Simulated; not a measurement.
input.yaml

```yaml
crystal:
  lattice:
    - [3.5040694993, 0.0, 0.0]
    - [-1.7520347497, 3.034613203, 0.0]
    - [0.0, 0.0, 5.6355588478]
  atoms:
    - { symbol: Er, position: [0.3333333333, 0.6666666667, 0.25], spin: 3.283 }
    - { symbol: Er, position: [0.6666666667, 0.3333333333, 0.75], spin: 3.283 }
hamiltonian:
  xc: r2scan
  pseudopotentials:
    kind: paw
    paw:
      Er: "pseudopotentials/Er.paw"
basis:
  ecutwfc: 500
  fft_grid_basis: typed
kpoints:
  mp_grid: { grid: [13, 13, 7], shift: [0, 0, 0] }
magnetization:
  spin_polarized: true
scf:
  occupations: { method: fermi_dirac, width: 0.05 }
output:
  stress: true
```

Output

```
Warning: where an SCF of this run starts from atoms to list the orders of its open shells, Er (sites 0, 1, from 0) starts with 2.52 μB on its 4f shell and 0.52 μB on its 5d shell, in the place of the 3.28 μB that the deck gives it: its open shells can hold no more by Hund's first rule. To start from spheres of the given moment, type scf.initial_density.shell_occupations: []
Engine: dft, x86_64-unknown-linux-gnu
Pseudopotentials: kind: paw
Pseudopotential: Er, paw, valence charge 22, recommended cutoff 500 eV (meta_gga) 
Functional definition: r2SCAN
  parameter k0 = 0.174
  parameter k1 = 0.065
  parameter a1 = 4.9479
  exchange = r2scan_x(k0 = k0, k1 = k1, a1 = a1)
  correlation = r2scan_c
Crystal: 2 atoms, lattice volume = 59.926 Å³
Basis set: ecut = 500 eV, 1545 PW (Γ), exchange–correlation on 108×108×180 points (64 copies of the dense FFT grid, shifted against one another)
Bands: 31, of which v1, the nominal top of the filled ones, is band 22 counted from 1 (21 counted from 0)
Symmetry: 24 space group operations
Space group: P63/mmc (ITA 194), of the structure as read, at distance tolerance 3.9e-5 Å
Magnetic group: BNS 194.263 (UNI 1493), of the structure as read, at distance tolerance 3.9e-5 Å
k-points: 84 of 1183
Non-local potential: Er, projectors of the file, l = 0: 3, l = 1: 2, l = 2: 2, l = 3: 3
PAW form: soft (Blöchl's): semilocal exchange-correlation on the pseudo side does not see the compensation charge
PAW frozen core: Er, regenerated for the run's functional (the file was generated under x = pbe(κ = 0.804, μ = 0.2195149727645171), c = pbe(β = 0.06672455060314922))
PAW one-centre angular grid: Er, 2702 points (default); XC on 160 Gauss nodes
Initial density: superposition of atomic densities (chi_scale 0.1, normalization cell)
Starting moments: Σ|m| = 6.566 μB on 2 of 2 sites
Initial wavefunctions: pseudopotential atomic-orbital guess
Functional: x = r2scan, c = r2scan; τ floored in thin density (d = 2e-4 eV/Å³)
iter 1 solved again at ethr=5.80e-4 eV; its pass at ethr=3.10e-3 eV (dr2=2.55e-1 eV) is discarded
SCF iter   1: F=—  HF=-24194.562149 eV  |F-HF|=—  |Δ(HF+E_count)|=         —  Δρ=1.88e-2 (↑1.04e-2 ↓1.88e-2)  dr2=2.51e-1  dr2_τ=5.85e-3  dr2_m=4.99e-2  M=5.436 μB ∫|m|=5.436 μB  β_m=1.00  ethr=5.80e-4  ⟨swp⟩=2.4  Hψ=32458  notcnv=0
Mixer restart at iter 1: flushing history
spin=Collinear: Kerker preconditioning applied to the charge; magnetization (m = ρ↑ − ρ↓) channel mixes plain (no charge-response kernel on spin).
...
SCF iter   7: F=-24199.213402 eV  HF=-24199.213402 eV  |F-HF|=2.43e-8  |Δ(HF+E_count)|=  4.73e-11  Δρ=5.88e-6 (↑3.46e-6 ↓5.88e-6)  dr2=1.53e-8  dr2_τ=1.14e-9  dr2_m=8.29e-9  M=7.153 μB ∫|m|=7.187 μB  ethr=3.47e-11  ⟨swp⟩=2.7  Hψ=113169  notcnv=0
SCF 4 converged in 7 iterations: F = -24199.213402 eV  dr2 = 1.53e-8
iter 1 solved again at ethr=3.49e-11 eV; its pass at ethr=3.10e-3 eV (dr2=1.53e-8 eV) is discarded
SCF iter   1: F=-24199.213402 eV  HF=-24199.213402 eV  |F-HF|=2.43e-8  |Δ(HF+E_count)|=         —  Δρ=5.88e-6 (↑3.46e-6 ↓5.88e-6)  dr2=1.53e-8  dr2_τ=1.14e-9  dr2_m=8.29e-9  M=7.153 μB ∫|m|=7.187 μB  β_m=1.20  ethr=3.49e-11  ⟨swp⟩=2.5  Hψ=97548  notcnv=0
spin=Collinear: Kerker preconditioning applied to the charge; magnetization (m = ρ↑ − ρ↓) channel mixes plain (no charge-response kernel on spin).
SCF iter   2: F=-24199.213402 eV  HF=-24199.213402 eV  |F-HF|=5.42e-8  |Δ(HF+E_count)|=   1.50e-8  Δρ=1.08e-5 (↑2.28e-6 ↓1.08e-5)  dr2=7.66e-8  dr2_τ=1.87e-10  dr2_m=1.45e-8  M=7.153 μB ∫|m|=7.187 μB  ethr=3.49e-11  ⟨swp⟩=7.9  Hψ=93380  notcnv=0
SCF 5 converged in 2 iterations: F = -24199.213402 eV  dr2 = 7.66e-8
Symmetry: 2 space group operations
k-points: 592 of 1183
iter 1 solved again at ethr=1.74e-10 eV; its pass at ethr=2.27e-6 eV (dr2=7.66e-8 eV) is discarded
SCF iter   1: F=-24199.213402 eV  HF=-24199.213402 eV  |F-HF|=5.42e-8  |Δ(HF+E_count)|=         —  Δρ=1.08e-5 (↑2.28e-6 ↓1.08e-5)  dr2=7.66e-8  dr2_τ=1.87e-10  dr2_m=1.45e-8  M=7.153 μB ∫|m|=7.187 μB  ethr=1.74e-10  ⟨swp⟩=1.0  Hψ=209502  notcnv=0
spin=Collinear: Kerker preconditioning applied to the charge; magnetization (m = ρ↑ − ρ↓) channel mixes plain (no charge-response kernel on spin).
SCF iter   2: F=-24199.213413 eV  HF=-24199.213417 eV  |F-HF|=3.97e-6  |Δ(HF+E_count)|=   1.52e-5  Δρ=1.49e-4 (↑5.89e-5 ↓1.49e-4)  dr2=1.14e-5  dr2_τ=9.87e-8  dr2_m=2.78e-6  M=7.153 μB ∫|m|=7.188 μB  ethr=2.27e-6  ⟨swp⟩=2.0  Hψ=201465  notcnv=0
SCF iter   3: F=-24199.213418 eV  HF=-24199.213419 eV  |F-HF|=1.26e-6  |Δ(HF+E_count)|=   1.78e-6  Δρ=2.96e-5 (↑1.47e-5 ↓2.96e-5)  dr2=1.29e-6  dr2_τ=6.78e-9  dr2_m=1.23e-7  M=7.153 μB ∫|m|=7.187 μB  ethr=7.44e-8  ⟨swp⟩=2.6  Hψ=107143  notcnv=0
SCF iter   4: F=-24199.213526 eV  HF=-24199.213564 eV  |F-HF|=3.82e-5  |Δ(HF+E_count)|=   1.45e-4  Δρ=2.35e-4 (↑4.06e-5 ↓2.35e-4)  dr2=3.37e-5  dr2_τ=5.58e-8  dr2_m=6.02e-6  M=7.149 μB ∫|m|=7.184 μB  ethr=4.43e-9  ⟨swp⟩=2.8  Hψ=187674  notcnv=0
SCF iter   5: F=-24199.213560 eV  HF=-24199.213563 eV  |F-HF|=3.04e-6  |Δ(HF+E_count)|=   1.62e-6  Δρ=3.58e-5 (↑1.98e-5 ↓3.58e-5)  dr2=3.03e-6  dr2_τ=1.91e-8  dr2_m=8.68e-8  M=7.153 μB ∫|m|=7.187 μB  ethr=1.52e-7  ⟨swp⟩=1.7  Hψ=91096  notcnv=0
SCF iter   6: F=-24199.213565 eV  HF=-24199.213565 eV  |F-HF|=1.06e-7  |Δ(HF+E_count)|=   2.75e-6  Δρ=6.95e-6 (↑4.85e-6 ↓6.95e-6)  dr2=5.84e-8  dr2_τ=2.33e-9  dr2_m=3.98e-9  M=7.153 μB ∫|m|=7.187 μB  ethr=2.27e-10  ⟨swp⟩=4.0  Hψ=167983  notcnv=0
SCF iter   7: F=-24199.213737 eV  HF=-24199.213739 eV  |F-HF|=2.18e-6  |Δ(HF+E_count)|=   1.74e-4  Δρ=7.01e-5 (↑5.27e-5 ↓7.01e-5)  dr2=4.74e-6  dr2_τ=2.70e-7  dr2_m=1.13e-6  M=7.153 μB ∫|m|=7.188 μB  ethr=3.66e-10  ⟨swp⟩=2.1  Hψ=241274  notcnv=0
SCF iter   8: F=-24199.218520 eV  HF=-24199.218509 eV  |F-HF|=1.15e-5  |Δ(HF+E_count)|=   4.77e-3  Δρ=3.15e-4 (↑2.00e-4 ↓3.15e-4)  dr2=8.28e-5  dr2_τ=2.67e-6  dr2_m=2.10e-5  M=7.141 μB ∫|m|=7.179 μB  ethr=2.19e-8  ⟨swp⟩=2.5  Hψ=223599  notcnv=0
SCF iter   9: F=-24199.220235 eV  HF=-24199.220239 eV  |F-HF|=3.54e-6  |Δ(HF+E_count)|=   1.73e-3  Δρ=1.08e-4 (↑7.10e-5 ↓1.08e-4)  dr2=1.16e-5  dr2_τ=2.95e-7  dr2_m=1.55e-6  M=7.134 μB ∫|m|=7.173 μB  ethr=2.95e-7  ⟨swp⟩=2.2  Hψ=147643  notcnv=0
SCF iter  10: F=-24199.220845 eV  HF=-24199.220845 eV  |F-HF|=1.63e-8  |Δ(HF+E_count)|=   6.06e-4  Δρ=3.31e-5 (↑3.31e-5 ↓2.83e-5)  dr2=1.38e-6  dr2_τ=5.45e-8  dr2_m=2.40e-7  M=7.133 μB ∫|m|=7.173 μB  ethr=3.62e-8  ⟨swp⟩=2.8  Hψ=168511  notcnv=0
SCF iter  11: F=-24199.221087 eV  HF=-24199.221088 eV  |F-HF|=9.71e-7  |Δ(HF+E_count)|=   2.42e-4  Δρ=4.43e-5 (↑1.91e-5 ↓4.43e-5)  dr2=1.53e-6  dr2_τ=2.20e-8  dr2_m=1.82e-7  M=7.133 μB ∫|m|=7.173 μB  ethr=5.93e-9  ⟨swp⟩=2.8  Hψ=176872  notcnv=0
SCF iter  12: F=-24199.221088 eV  HF=-24199.221089 eV  |F-HF|=1.61e-7  |Δ(HF+E_count)|=   9.28e-7  Δρ=1.04e-5 (↑8.12e-6 ↓1.04e-5)  dr2=1.57e-7  dr2_τ=2.39e-9  dr2_m=3.12e-9  M=7.132 μB ∫|m|=7.172 μB  ethr=5.62e-9  ⟨swp⟩=2.2  Hψ=120741  notcnv=0
```

The run was cut off at its time limit.

With an open f shell the SCF can settle in more than one state.

Time and hardware: the r2SCAN equation of state behind this (2 atoms in its input) was stopped at its time limit after 14 min of wall time on 4 threads (processor not recorded). The program was a development build.
